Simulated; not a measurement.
Crystal: TiO, rock salt type, 2 atoms in the cell.

These are results of a development build, r²SCAN, plane waves, PAW datasets (generated soft set 1), not measurements.

Cutoff 500 eV; k-mesh 14×14×14 Γ-centred; Fermi–Dirac smearing of 0.1 eV; no spin polarisation.

The fit to the energies gives V₀ = 9.656 Å³/atom (a₀ = 4.259 Å), B₀ = 240 GPa, B₀′ = 4.38.

**Question.** What pressure does the program print at V = 9.024 Å³/atom, and how far above the lowest computed point (V = 9.612 Å³/atom) does the energy lie?

**Answer.** 18.89 GPa and 34.93 meV/atom. All points:

```
V (Å³/atom)   a (Å)  E − E(min) (meV/atom)  P (GPa)
      9.024  4.1638                  34.93    18.89
      9.318  4.2086                   9.32     9.26
      9.612  4.2524                   0.00     1.11
      9.906  4.2954                   4.49    -5.82
     10.201  4.3375                  20.72   -11.69
```

The stress includes the program's correction for the finite plane-wave basis.
